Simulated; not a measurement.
# KLuSe2: from the start to rest

The start is KLuSe2, a borrowed structure type, volume estimated. Where does it settle when we relax cell and atoms, and what is it like there?

Computed, not measured: unnamed code, DFT, PBE, no spin polarisation, plane waves, PAW.

**1. The cell**

Symmetry: R-3m, No. 166, trigonal system. The conventional cell has a = 4.051 Å, b = 4.051 Å, c = 22.438 Å, α = 90.00°, β = 90.00°, γ = 120.00°. Lu (site symmetry -3m) has 6 Se at 2.78 Å as nearest neighbours. Around K (site symmetry -3m) lie 6 Se at 3.24 Å. Se (site symmetry 3m) has 3 Lu at 2.78 Å and 3 K at 3.24 Å as nearest neighbours.

In its conventional cell, by symmetry (the run takes the cell typed in the input):

```cif
data_structure
_symmetry_space_group_name_H-M 'R-3m:H'
_symmetry_Int_Tables_number 166
_cell_length_a 4.0513
_cell_length_b 4.0513
_cell_length_c 22.4378
_cell_angle_alpha 90.000
_cell_angle_beta 90.000
_cell_angle_gamma 120.000
_cell_volume 318.94
loop_
_atom_site_label
_atom_site_type_symbol
_atom_site_symmetry_multiplicity
_atom_site_Wyckoff_symbol
_atom_site_fract_x
_atom_site_fract_y
_atom_site_fract_z
_atom_site_occupancy
Lu1 Lu 3 b 0.66667 0.33333 0.83333 1
K1 K 3 a 0.00000 0.00000 0.00000 1
Se1 Se 6 c 0.33333 0.66667 0.90036 1
```

The first density is read from a saved solution for the starting cell.

**2. The relaxation**

Input file input.yaml:

```yaml
crystal:
  lattice:
    - [4.05134, 0.0, 0.0]
    - [-2.02567, 3.508569, 0.0]
    - [-2.02567, 1.169523, 7.479262]
  atoms:
    - { symbol: Lu, position: [0.5, 0.5, 0.5] }
    - { symbol: K, position: [0.0, 0.0, 0.0] }
    - { symbol: Se, position: [0.23369, 0.76631, 0.70107] }
    - { symbol: Se, position: [0.76631, 0.23369, 0.29893] }
  symmetry: { tolerance: 0.0003 }
kpoints:
  mp_grid: { grid: [7, 7, 7], shift: [0, 0, 0] }
magnetization:
  spin_polarized: false
scf:
  occupations: { method: fermi_dirac }
  lower_state_search: "off"
hamiltonian:
  pseudopotentials: { kind: paw }
  xc: pbe
basis:
  ecutwfc: 420
  fft_grid_basis: typed
relax:
  max_steps: 80
  cell: { p_target: 0.0 }
  f_tol: 0.03
output:
  forces: true
  stress: true
  eigenvalues: true
  bader: true
  populations: true
  elf: true
  write_potential: true
  volumetric_format: npy
  dos:
    e_range: [-12, 8]
    de: 0.05
    projected: { site_lists: { K: [K], Lu: [Lu], Se: [Se] } }
  write_density: true
checkpoint:
  read: saved_state
```

On the command line:

```bash
dft run input.yaml --threads 2 --pin off --max-ram 3584MiB --backend cpu --events-out ev --progress --plain --runs-dir out
```

Output (excerpt; [...] marks lines left out):

```text
Warning: crystal.lattice misses the space group found at crystal.symmetry.tolerance 3.0e-4 in a digit that the deck types, which is why this is a warning: making the lattice exact moves one of its numbers by a whole unit of that number's last typed decimal, or more. The operation that it [...]
Warning: checkpoint.read: basis.xc_grid differs: saved 1, current 2 (points along each axis for each point of the dense box; where the key is left out runs that use forces, runs that use the stress, dielectric runs by a finite field, finite-displacement phonons, runs of [...]
Warning: RAYON_NUM_THREADS=2 ignored (pool sized by the plan → 2); use --threads N
Lu: projections on atomic orbitals take those of the free atom [Kr 4d10] 4f14 5s2 5p6 5d1 6s2, of charge +0.00 (hamiltonian.pseudopotentials.projection_atoms); the dataset's partial waves leave at most 5.1e-5 of an orbital's norm unspanned inside its sphere
[...]
Pseudopotentials: kind: paw
Pseudopotential: Lu, paw, valence charge 25, recommended cutoff 420 eV (normal), Lu.paw
Pseudopotential: K, paw, valence charge 9, recommended cutoff 420 eV (normal), K.paw
Pseudopotential: Se, paw, valence charge 16, recommended cutoff 420 eV (normal), Se.paw
Functional definition: PBE
[...]
Crystal: 4 atoms, lattice volume = 106.313 Å³
Basis set: ecut = 420 eV, 2071 PW (Γ), exchange–correlation on 60×60×108 points (8 copies of the dense FFT grid, shifted against one another)
Bands: 40, of which v1, the nominal top of the filled ones, is band 33 counted from 1 (32 counted from 0)
Symmetry: 12 space group operations
Space group: R-3m (ITA 166), of the structure as read, at distance tolerance 1.4e-3 Å
k-points: 44 of 343
[...]
SCF iter   1: F=—  HF=-27215.118348 eV  |F-HF|=—  |Δ(HF+E_count)|=         —  Δρ=4.22e-4  dr2=2.41e-4  ethr=4.06e-7  ⟨swp⟩=3.8  Hψ=13689  notcnv=0
[...]
relax step   1: F+E_penalty+E_count = -27215.11876412 eV  Δ(F+E_penalty+E_count) = +0.000e0 eV  max|allowed force component| = 4.319e-1 eV/Å  Δτ_max = 0.0000 Å  P = +3.783 GPa  Ω = 106.313 Å³  (6 SCF iters, dr2 threshold 1.00e-7 eV, accepted)
[...]
relax step   2: F+E_penalty+E_count = -27215.11902663 eV  Δ(F+E_penalty+E_count) = -2.625e-4 eV  max|allowed force component| = 7.586e-1 eV/Å  Δτ_max = 0.0935 Å  P = -1.960 GPa  Ω = 116.106 Å³  energy of the carried Pulay correction = -1.167e-3 eV  (9 SCF iters, dr2 threshold 4.00e-7 eV, accepted)
[...]
SCF iter   8: F=-27215.197518 eV  HF=-27215.197518 eV  |F-HF|=7.19e-8  |Δ(HF+E_count)|=   1.28e-7  Δρ=1.30e-5  dr2=1.87e-7  ethr=6.06e-10  ⟨swp⟩=18.6  Hψ=23928  notcnv=0
[...]
```

**3. The output, continued: semilocal partner**

Output, continued (excerpt; [...] marks lines left out):

```text
relax step   3: F+E_penalty+E_count = -27215.19751832 eV  Δ(F+E_penalty+E_count) = -7.849e-2 eV  max|allowed force component| = 6.700e-2 eV/Å  Δτ_max = 0.1055 Å  P = -0.552 GPa  Ω = 115.846 Å³  energy of the carried Pulay correction = -1.137e-3 eV  (8 SCF iters, dr2 threshold 4.00e-7 eV, accepted)
[...]
relax step   5: F+E_penalty+E_count = -27215.20412718 eV  Δ(F+E_penalty+E_count) = -1.333e-4 eV  max|allowed force component| = 1.312e-3 eV/Å  Δτ_max = 0.0035 Å  P = -0.005 GPa  Ω = 113.821 Å³  energy of the carried Pulay correction = -9.036e-4 eV  (7 SCF iters, dr2 threshold 1.17e-8 eV, accepted)
[...]
  cell:  # Å, volume = 113.8205 Å³
    - [4.139869129787651, 0.0, -8.78433927480054e-34]
    - [-2.0699345648938254, 3.5852318347390826, 8.499048977558277e-17]
    - [-2.0699345648938254, 1.195077278246361, 7.668611882211181]
  atoms:
    - { symbol: Lu, position: [0.5, 0.49999999999999994, 0.5000000000000001] }
    - { symbol: K, position: [-1.942989654337411e-35, 4.2598651625252506e-35, -4.509071544892119e-52] }
    - { symbol: Se, position: [0.23398162434050593, 0.766018375659494, 0.701944873021518] }
    - { symbol: Se, position: [0.7660183756594942, 0.2339816243405059, 0.29805512697848224] }
--- Löwdin populations: 4 sites ---
  site symbol       q [e]
     0     Lu     24.3558
     1      K      8.2684
     2     Se     16.6229
     3     Se     16.6229
  spilling = 0.001971 (of n_electrons = 66.000000)
--- Bader charges: 4 sites ---
  site symbol  charge [e]  shift [e]
     0     Lu      1.8545     0.0002
     1      K      0.7824     0.0000
     2     Se     -1.3185     0.0001
     3     Se     -1.3185     0.0001
  estimated error of the sums over rays = 3.1e-4 e
```

Wall time 67 s (2 threads, shared host); peak memory 0.6 GiB.

Relaxation path:

| step | energy from step 1 (eV/cell) | largest force component (eV/Å) | pressure (GPa) | volume (Å³) |
| --- | --- | --- | --- | --- |
| 1 | 0.0000 | 0.4319 | 3.78 | 106.31 |
| 2 | -0.0003 | 0.7586 | -1.96 | 116.11 |
| 3 | -0.0788 | 0.0670 | -0.55 | 115.85 |
| 4 | -0.0852 | 0.0154 | -0.06 | 114.08 |
| 5 | -0.0854 | 0.0013 | -0.01 | 113.82 |
| 6 | -0.0863 | 0.0015 | 0.00 | 113.82 |

Step 1 is the start. Step 6 repeats the geometry before on a plane-wave basis chosen anew for that cell, so the energy can jump there without any move; the table keeps such jumps.

| input's cell | before | after | change |
| --- | --- | --- | --- |
| a (Å) | 4.051 | 4.140 | +2.2 % |
| b (Å) | 4.051 | 4.140 | +2.2 % |
| c (Å) | 7.836 | 8.032 | +2.5 % |
| α (°) | 75.02 | 75.07 | +0.05° |
| β (°) | 104.98 | 104.93 | -0.05° |
| volume (Å³/atom) | 26.58 | 28.46 | +7.1 % |

The largest move, 0.01 Å, apart from the change of the cell, is shared by several atoms, Se3 among them.

**4. States by energy**

Counts of states in windows (eV from the Fermi level; tetrahedra), total and projected:

| from | to | total | Lu d | Lu f | Se p |
| --- | --- | --- | --- | --- | --- |
| -5.5 | -5.0 | 14.00 | 0.00 | 13.93 | 0.06 |
| -5.0 | -4.5 | 0.02 | 0.00 | 0.00 | 0.01 |
| -4.5 | -4.0 | 1.44 | 0.18 | 0.02 | 0.96 |
| -4.0 | -3.5 | 1.03 | 0.12 | 0.01 | 0.77 |
| -3.5 | -3.0 | 1.58 | 0.23 | 0.00 | 1.25 |
| -3.0 | -2.5 | 3.07 | 0.59 | 0.01 | 2.35 |
| -2.5 | -2.0 | 2.45 | 0.29 | 0.01 | 2.06 |
| -2.0 | -1.5 | 1.89 | 0.09 | 0.01 | 1.70 |
| -1.5 | -1.0 | 0.52 | 0.02 | 0.00 | 0.49 |
| -1.0 | -0.5 | 0.00 | 0.00 | 0.00 | 0.00 |
| -0.5 | 0.0 | 0.00 | 0.00 | 0.00 | 0.00 |
| 0.0 | 0.5 | 0.00 | 0.00 | 0.00 | 0.00 |
| 0.5 | 1.0 | 0.00 | 0.00 | 0.00 | 0.00 |
| 1.0 | 1.5 | 0.28 | 0.21 | 0.00 | 0.02 |
| 1.5 | 2.0 | 1.15 | 0.83 | 0.00 | 0.10 |
| 2.0 | 2.5 | 0.84 | 0.61 | 0.00 | 0.06 |

On the mesh the valence top lies at -1.00 eV and the conduction bottom at 1.03 eV on this scale.

**5. How the electrons are shared**

Gathered by element (positive charge: electrons given up): Löwdin charges also hold the electrons that the projection spills.

| element | atoms | Bader charge (e) | Bader volume (Å³) | Löwdin charge (e) |
| --- | --- | --- | --- | --- |
| Lu | 1 | +1.85 | 15.4 | +0.64 |
| K | 1 | +0.78 | 22.1 | +0.73 |
| Se | 2 | -1.32 | 38.2 | -0.62 |

Löwdin charges rest on a small set of atomic orbitals that misses 0.2 % of the electrons, so they need not add up to the cell's charge and can differ from Bader's even in sign.

**6. Maps of the fields**

Maps in the plane spanned by a and b at height 0.500 along c (axes of the input's cell), one cell: a runs left to right (13 points from zero), b bottom to top (13 points), 120° apart. Inside the augmentation spheres the fields are the smooth ones.

Valence density. Ten steps from '0' (0.09 e/Å³) to '9' (40.60 e/Å³), finer at the low end (step k begins (100^(k/10) - 1)/99 of the way up):
```
0000000000000
0000000000000
0000000111000
0000002453100
0000036875100
0000269984100
0001489962000
0001578630000
0001354200000
0000111000000
0000000000000
0000000000000
0000000000000
```

ELF. Ten even steps from '0' (0.06) to '9' (0.87):
```
1344321000000
2454310000000
3444100233000
2331015897300
2210169999300
1100599998200
1002899995001
2003999961012
2003798510133
3000332001444
2000000013454
1000000123443
1123221122321
```

Atoms within 0.2 Å of the plane, in fractions of a and b: Lu at (0.50, 0.50).

Along short contacts, where the density is least:

| contact | length (Å) | minimum at (fraction) | density (e/Å³) | ELF |
| --- | --- | --- | --- | --- |
| Lu1–Se3 | 2.848 | 0.47 | 0.273 | 0.26 |

```
fraction  Lu1–Se3
     0.2     7.94
     0.3     1.42
     0.4    0.358
     0.5    0.287
     0.6    0.463
     0.7    0.883
     0.8     3.76
```

(Smooth valence density in e/Å³ at fractions of each contact.)

**7. Outcome**

| quantity | value |
| --- | --- |
| moves | 4 |
| energy gained | 21.3 meV/atom |
| largest move | 0.01 Å (Se) |
| space group (0.01 Å), before / after | R-3m / R-3m |
| cell | a = 4.140 Å, b = 4.140 Å, c = 8.032 Å, α = 75.07°, β = 104.93°, γ = 120.00° |
| volume | 28.46 Å³/atom (+7.1 %) |
| pressure at the end | 0.00 GPa |
| formation energy (elements from separate runs) | -1.71 eV/atom |
| gap (mesh) | 2.03 eV, indirect |
| least direct gap | 2.78 eV |
| Bader charges | Lu +1.85, K +0.78, Se -1.32 e |

**Reading.** The volume grew by 7.1 %, and the largest move of an atom is 0.01 Å apart from the change of the cell; the energy fell by 21.3 meV per atom. With 12 symmetry operations imposed, the end may be a saddle point towards distortions that break them. It is gapped: 2.03 eV, with the least direct gap at 2.78 eV; within 0.7 eV of the edges the states project mainly on Se p (92 %) below and Lu d (74 %) above. Gaps from semilocal functionals tend to lie below the measured ones. Lu loses most charge (+1.85 e on average) and Se gains most (-1.32 e). Against the elements' reference phases (Lu hcp, K bcc, Se trigonal (grey) selenium; separate runs with the same functional) the formation energy is -1.71 eV per atom, so it is bound against them, though other compounds may compete.
